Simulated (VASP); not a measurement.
# InSe in VASP: single point with PBEsol+D4

Aim: the single point of InSe with PBEsol+D4.

All numbers are computed with VASP 6.6.1; they aren't measurements. Logs are shortened: lines on timing, memory, paths and dates and some standing lists are left out, and cuts for length are marked.

## 1. The structure

The cell holds a slab with vacuum, 4 atoms: a = 3.892 Å, b = 3.892 Å, c = 28.760 Å, α = 90.00°, β = 90.00°, γ = 120.00°.

The cell was built by a generator and needn't be a form met in nature.

## 2. Single point, PBEsol+D4

The input, INCAR:

```
SYSTEM = InSe
  PREC = Accurate
  ENCUT = 520
  EDIFF = 1E-6
  ISMEAR = 0
  SIGMA = 0.04
  LREAL = .False.
  LASPH = .True.
  NELM = 100
  ALGO = Fast
  ISIF = 2
  LWAVE = .False.
  LCHARG = .True.
  LDIPOL = .True.
  IDIPOL = 3
  DIPOL = 0.5 0.5 0.361
  GGA = PS
  IVDW = 13
  LELF = .True.
  LVHAR = .True.
  LVACPOTAV = .True.
  NBANDS = 27
```

The input, KPOINTS:

```
regular mesh
0
Gamma
  12 12 1
  0 0 0
```

The input, POSCAR:

```
InSe
1.0
    3.8924619657      0.0000000000      0.0000000000
   -1.9462309829      3.3709709455      0.0000000000
    0.0000000000      0.0000000000     28.7600000000
Se In
2 2
Direct
    0.6666666667      0.3333333333      0.2669931699
    0.6666666667      0.3333333333      0.4555306391
    0.3333333333      0.6666666667      0.3134104460
    0.3333333333      0.6666666667      0.4092084695
```

Potentials or basis: VASP PAW PBE potentials, release 64 (Se, In_d).

The run is started by

```
cat potpaw_PBE.64/Se/POTCAR potpaw_PBE.64/In_d/POTCAR > POTCAR
mpirun -np 1 vasp_std > vasp.out
```

OUTCAR:

```text
SYSTEM = InSe
   PREC = Accurate
   ENCUT = 520
   EDIFF = 1E-6
   ISMEAR = 0
   LREAL = .False.
   LASPH = .True.
   NELM = 100
   ISIF = 2
   GGA = PS
   IVDW = 13

 ion  position               nearest neighbor table
   1  0.667  0.333  0.267-   3 2.61   3 2.61   3 2.61
   2  0.667  0.333  0.456-   4 2.61   4 2.61   4 2.61
   3  0.333  0.667  0.313-   1 2.61   1 2.61   1 2.61   4 2.76
   4  0.333  0.667  0.409-   2 2.61   2 2.61   2 2.61   3 2.76

  LATTYP: Found a hexagonal cell.
 ALAT       =     3.8924619657
 C/A-ratio  =     7.3886399542

  Lattice vectors:

 A1 = (   3.8924619657,   0.0000000000,   0.0000000000)
 A2 = (  -1.9462309829,   3.3709709455,   0.0000000000)
 A3 = (   0.0000000000,   0.0000000000,  28.7600000000)

Analysis of symmetry for initial positions (statically):
=====================================================================
 Subroutine PRICEL returns:
 Original cell was already a primitive cell.

 Routine SETGRP: Setting up the symmetry group for a
 hexagonal supercell.

 Subroutine GETGRP returns: Found  6 space group operations
 (whereof  6 operations were pure point group operations)
 out of a pool of 24 trial point group operations.

The static configuration has the point symmetry C_3v.

Analysis of symmetry for dynamics (positions and initial velocities):
=====================================================================
 Subroutine PRICEL returns:
 Original cell was already a primitive cell.

 Routine SETGRP: Setting up the symmetry group for a
 hexagonal supercell.

 Subroutine GETGRP returns: Found  6 space group operations
 (whereof  6 operations were pure point group operations)
 out of a pool of 24 trial point group operations.

The dynamic configuration has the point symmetry C_3v.

 Subroutine INISYM returns: Found  6 space group operations
 (whereof  6 operations are pure point group operations),
 and found     1 'primitive' translations

----------------------------------------------------------------------------------------

                                     Primitive cell

  volume of cell :     377.3708

  direct lattice vectors                    reciprocal lattice vectors
     3.892461966  0.000000000  0.000000000     0.256906813  0.148325218  0.000000000
    -1.946230983  3.370970945  0.000000000     0.000000000  0.296650436  0.000000000
     0.000000000  0.000000000 28.760000000     0.000000000  0.000000000  0.034770515

  length of vectors
     3.892461966  3.892461966 28.760000000     0.296650436  0.296650436  0.034770515

  position of ions in fractional coordinates (direct lattice)
     0.666666667  0.333333333  0.266993170
     0.666666667  0.333333333  0.455530639
     0.333333333  0.666666667  0.313410446
     0.333333333  0.666666667  0.409208470

  ion indices of the primitive-cell ions
   primitive index   ion index
                 1           1
                 2           2
                 3           3
                 4           4

----------------------------------------------------------------------------------------

 KPOINTS: regular mesh

Automatic generation of k-mesh.
 Grid dimensions read from file:
 generate k-points for:   12   12    1

 Generating k-lattice:

  Cartesian coordinates                     Fractional coordinates (reciprocal lattice)
     0.021408901  0.012360435  0.000000000     0.083333333 -0.000000000  0.000000000
     0.000000000  0.024720870  0.000000000     0.000000000  0.083333333  0.000000000
     0.000000000  0.000000000  0.034770515     0.000000000  0.000000000  1.000000000

  Length of vectors
     0.024720870  0.024720870  0.034770515

  Shift w.r.t. Gamma in fractional coordinates (k-lattice)
     0.000000000  0.000000000  0.000000000

 Subroutine IBZKPT returns following result:
 ===========================================

 Found     19 irreducible k-points:

 Following reciprocal coordinates:
            Coordinates               Weight
  0.000000  0.000000  0.000000      1.000000
  0.083333  0.000000  0.000000      6.000000
  0.166667 -0.000000  0.000000      6.000000
  0.250000  0.000000  0.000000      6.000000
  0.333333  0.000000  0.000000      6.000000
  0.416667 -0.000000  0.000000      6.000000
[... 11 lines left out ...]
  0.333333  0.250000  0.000000     12.000000
  0.333333  0.333333  0.000000      2.000000
   k-points           NKPTS =     19   k-points in BZ     NKDIM =     19   number of bands    NBANDS=     27
   number of dos      NEDOS =    301   number of ions     NIONS =      4
   total plane-waves  NPLWV = 194400
   dimension x,y,z NGX =    30 NGY =   30 NGZ =  216
   dimension x,y,z NGXF=    60 NGYF=   60 NGZF=  432
   ions per type =               2   2
   NGX,Y,Z   is equivalent  to a cutoff of  12.81, 12.81, 12.49 a.u.
   NGXF,Y,Z  is equivalent  to a cutoff of  25.63, 25.63, 24.97 a.u.
 SYSTEM =  InSe
   PREC   = accura    normal or accurate (medium, high low for compatibility)
   ISTART =      0    job   : 0-new  1-cont  2-samecut
   ICHARG =      2    charge: 1-file 2-atom 10-const
   ISPIN  =      1    spin polarized calculation?
   LNONCOLLINEAR =      F non collinear calculations
   LSORBIT =      F    spin-orbit coupling
   LASPH  =      T    aspherical Exc in radial PAW
   ENCUT  =  520.0 eV  38.22 Ry    6.18 a.u.   7.24  7.24 53.47*2*pi/ulx,y,z
   NELM   =    100;   NELMIN=  2; NELMDL= -5     # of ELM steps
   EDIFF  = 0.1E-05   stopping-criterion for ELM
   LREAL  =      F    real-space projection
   EDIFFG = 0.1E-04   stopping-criterion for IOM
   NSW    =      0    number of steps for IOM
   IBRION =     -1    ionic relax: 0-MD 1-quasi-New 2-CG
   NFREE  =      0    steps in history (QN), initial steepest desc. (CG)
   ISIF   =      2    stress and relaxation
   ISYM   =      2    0-nonsym 1-usesym 2-fastsym
   POTIM  = 0.5000    time-step for ionic-motion
   TEBEG  =    0.0;   TEEND  =   0.0 temperature during run
   PSTRESS=    0.0 pullay stress
   NELECT =      38.0000    total number of electrons
   NUPDOWN=      -1.0000    fix difference up-down
   EMIN   =  10.00;   EMAX   =-10.00  energy-range for DOS
   EFERMI =   0.00;   METHOD = LEGACY
   ISMEAR =     0;   SIGMA  =   0.04  broadening in eV -4-tet -1-fermi 0-gaus
   EFERMI_NEDOS =   21; number of points for ismear=-14 and -15
   IALGO  =     68    algorithm
   IMIX   =      4    mixing-type and parameters
     AMIX     =   0.40;   BMIX     =  1.00
     AMIX_MAG =   1.60;   BMIX_MAG =  1.00
  volume/ion in A,a.u.               =      94.34       636.66
  Fermi-wavevector in a.u.,A,eV,Ry     =   0.761634  1.439281  7.892564  0.580087
  Thomas-Fermi vector in A             =   1.860918
   LORBIT       =      0    0 simple, 1 ext, 2 COOP (PROOUT), +10 PAW based schemes
   GGA     = PS    functional components
   LHFCALC =     F    Hartree Fock is set to
   AEXX    =    0.0000 exact exchange contribution
   IVDW    =    13    specifies the selected vdW correction
   LEPSILON=     F    determine dielectric tensor
   LRPA    =     F    only Hartree local field effects (RPA)
 non-spin polarized calculation
 RMM-DIIS sequential band-by-band and
 Gauss-broadening in eV      SIGMA  =   0.04
  energy-cutoff  :      520.00
  volume of cell :      377.37
 maximum number of plane-waves:     10186
 NGX is ok and might be reduce to    30
   NGX = 15   NGY = 15   NGZ =107

 number of electron      38.0000007 magnetization

 dipolmoment           0.000000      0.000000     -0.000450 electrons x Angstroem

 Free energy of the ion-electron system (eV)
  ---------------------------------------------------
  ext. energy  EPLUGINS =         0.00000000
  ---------------------------------------------------
  free energy    TOTEN  =       -15.51331605 eV

  energy without entropy =      -15.51331605  energy(sigma->0) =      -15.51331605

 E-fermi :  -3.1003     XC(G=0):  -3.0812

 val. band max:       -3.3153873602   @ k =   0.1667   0.0833   0.0000
 cond. band min:      -1.2300329218   @ k =   0.0000   0.0000   0.0000
 fundamental gap:      2.0853544384
 Fermi energy:        -3.1002970047

 k-point     1 :       0.0000    0.0000    0.0000
  band No.  band energies     occupation
      1     -17.1404      2.00000
      2     -16.9366      2.00000
      3     -16.9366      2.00000
      4     -16.8450      2.00000
      5     -16.8450      2.00000
      6     -16.8313      2.00000
[... 19 lines left out ...]
     26       3.0009      0.00000
     27       3.0728      0.00000

 k-point     2 :       0.0833    0.0000    0.0000
  band No.  band energies     occupation
      1     -17.1402      2.00000
      2     -16.9740      2.00000
      3     -16.9350      2.00000
      4     -16.8872      2.00000
      5     -16.8386      2.00000
      6     -16.8340      2.00000
[... 19 lines left out ...]
     26       3.0813      0.00000
     27       3.2943      0.00000

 k-point     3 :       0.1667   -0.0000    0.0000
  band No.  band energies     occupation
      1     -17.1488      2.00000
      2     -17.0460      2.00000
      3     -16.9785      2.00000
      4     -16.9321      2.00000
      5     -16.8410      2.00000
      6     -16.8214      2.00000
[... 19 lines left out ...]
     26       2.9404      0.00000
     27       3.6990      0.00000

 k-point     4 :       0.2500    0.0000    0.0000
  band No.  band energies     occupation
      1     -17.1972      2.00000
      2     -17.0799      2.00000
      3     -17.0715      2.00000
      4     -16.9310      2.00000
      5     -16.8506      2.00000
      6     -16.7979      2.00000
[... 19 lines left out ...]
     26       3.2232      0.00000
     27       3.7687      0.00000
[... 366 lines left out ...]
      4     -16.9552      2.00000
      5     -16.8430      2.00000
      6     -16.7763      2.00000
[... 19 lines left out ...]
     26       4.5867      0.00000
     27       4.6139      0.00000

 k-point    18 :       0.3333    0.2500    0.0000
  band No.  band energies     occupation
      1     -17.3163      2.00000
      2     -17.2104      2.00000
      3     -17.0712      2.00000
      4     -16.9620      2.00000
      5     -16.8375      2.00000
      6     -16.7772      2.00000
[... 19 lines left out ...]
     26       4.8009      0.00000
     27       4.8733      0.00000

 k-point    19 :       0.3333    0.3333    0.0000
  band No.  band energies     occupation
      1     -17.3190      2.00000
      2     -17.2148      2.00000
      3     -17.0700      2.00000
      4     -16.9669      2.00000
      5     -16.8290      2.00000
      6     -16.7849      2.00000
[... 19 lines left out ...]
     26       4.9402      0.00000
     27       5.1645      0.00000

------------------------ aborting loop because EDIFF is reached ----------------------------------------

  DFT-D4 for vdW energy calculation

  Edisp (eV):   -0.56151

  FORCE on cell =-STRESS in cart. coord.  units (eV):
  Direction    XX          YY          ZZ          XY          YZ          ZX
  --------------------------------------------------------------------------------------
  -------------------------------------------------------------------------------------
  Total       1.26235     1.26235     0.06518    -0.00000     0.00000     0.00000
  in kB       5.35946     5.35946     0.27674    -0.00000     0.00000     0.00000
  external pressure =        3.67 kB  Pullay stress =        0.00 kB

 VOLUME and BASIS-vectors are now :
 -----------------------------------------------------------------------------
  energy-cutoff  :      520.00
  volume of cell :      377.37
      direct lattice vectors                 reciprocal lattice vectors
     3.892461966  0.000000000  0.000000000     0.256906813  0.148325218  0.000000000
    -1.946230983  3.370970945  0.000000000     0.000000000  0.296650436  0.000000000
     0.000000000  0.000000000 28.760000000     0.000000000  0.000000000  0.034770515

 POSITION                                       TOTAL-FORCE (eV/Angst)
 -----------------------------------------------------------------------------------
      1.94623      1.12366      7.67872        -0.000000      0.000000     -0.020599
      1.94623      1.12366     13.10106         0.000000     -0.000000      0.041366
     -0.00000      2.24731      9.01368         0.000000      0.000000      0.017469
     -0.00000      2.24731     11.76884         0.000000     -0.000000     -0.038237
 -----------------------------------------------------------------------------------
    total drift:                                0.000000      0.000000      0.000495

  FREE ENERGIE OF THE ION-ELECTRON SYSTEM (eV)
  ---------------------------------------------------
  free  energy   TOTEN  =       -16.0748297342 eV

  energy  without entropy=      -16.0748297342  energy(sigma->0) =      -16.07482973

 vacuum level on the upper side and lower side of the slab         2.826         2.832
```

Run time: 12 min. Hardware: 1 thread of AMD EPYC 7R43 (Zen 3), shared host; peak memory 0.5 GiB.

Results:

* Free energy: -16.0748 eV
* Largest force: 0.041 eV/Å
* Band gap on the k mesh: 2.09 eV, indirect (least direct gap 2.09 eV)
* Dispersion energy per atom: -0.140 eV
* Ionisation potential of the upper face: 6.14 eV

Forces in eV/Å, atoms in the order of the input:
```
Se   0.000  0.000 -0.021
Se   0.000  0.000  0.041
In   0.000  0.000  0.017
In   0.000  0.000 -0.038
```

Caveat: the PAW data sets were made with another functional, which shifts forces and pressure a little; spin-orbit coupling is left out, which moves the levels of the heavy elements.
